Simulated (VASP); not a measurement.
Crystal: ZnCdS2.

```
CELL_PARAMETERS angstrom
0.00000 -2.81832 -2.81832
-2.81832 0.00000 -2.81832
2.81832 2.81832 -5.63664
ATOMIC_POSITIONS crystal
Cd 0.50000 0.50000 0.50000
Zn 0.00000 0.00000 0.00000
S 0.87500 0.87500 0.37500
S 0.37500 0.37500 0.87500
```

The cell comes from a database or a generator and needn't be the stable form of this composition.

- Program: VASP 6.6.1
- Task: relaxation of cell and atoms
- Functional: PBE
- Potentials or basis: VASP PAW PBE potentials, release 64 (Cd, Zn, S)
- Cutoff: 600 eV
- k mesh: 7 × 7 × 7
- Occupations: gaussian, width 0.02 eV
- Spin: no spin polarisation

At the start: pressure 3.1 GPa; volume 22.39 Å³/atom.

How do energy, volume and symmetry change on relaxing?

Over 14 steps the energy falls by 48.0 meV/atom and the volume is 23.09 Å³/atom (+3.1 %); space group R3m (No. 160, to 0.05 Å).

The path:
| step | energy change (eV) | largest force (eV/Å) | pressure (GPa) | volume (Å³) |
| --- | --- | --- | --- | --- |
| 1 | 0.0000 | 1.3787 | 3.05 | 89.54 |
| 2 | -0.1463 | 0.5818 | -1.35 | 95.18 |
| 3 | -0.1469 | 0.5333 | -1.59 | 95.56 |
| 4 | -0.1829 | 0.1793 | -0.46 | 93.37 |
| 5 | -0.1862 | 0.1742 | 0.06 | 92.49 |
| 6 | -0.1896 | 0.1328 | 0.04 | 92.43 |
| 7 | -0.1909 | 0.0847 | 0.01 | 92.35 |
| 8 | -0.1916 | 0.0273 | -0.02 | 92.36 |
| 9 | -0.1916 | 0.0253 | -0.02 | 92.36 |
| 10 | -0.1917 | 0.0177 | 0.01 | 92.32 |
| 11 | -0.1918 | 0.0098 | 0.04 | 92.28 |
| 12 | -0.1918 | 0.0023 | -0.04 | 92.41 |
| 13 | -0.1918 | 0.0052 | -0.01 | 92.36 |
| 14 | -0.1918 | 0.0045 | -0.01 | 92.36 |

Final structure:
```xyz
4
Lattice="0.0000 -2.8377 -2.8377 -2.8377 0.0000 -2.8377 2.8774 2.8774 -5.7150" Properties=species:S:1:pos:R:3 pbc="T T T"
Cd    0.0400    0.0400   -5.7154
Zn    2.8750    2.8750   -5.7127
S    -1.4847   -1.4847   -7.0283
S     1.5165    1.5165   -7.1918
```

The PBE cell relaxation behind this (4 atoms in its input) took 8.4 min of wall time on one MPI rank of Intel Xeon Platinum 8488C (Sapphire Rapids). Command: `mpirun -np 1 vasp_std > vasp.out`. The host was shared, so the time is rough.
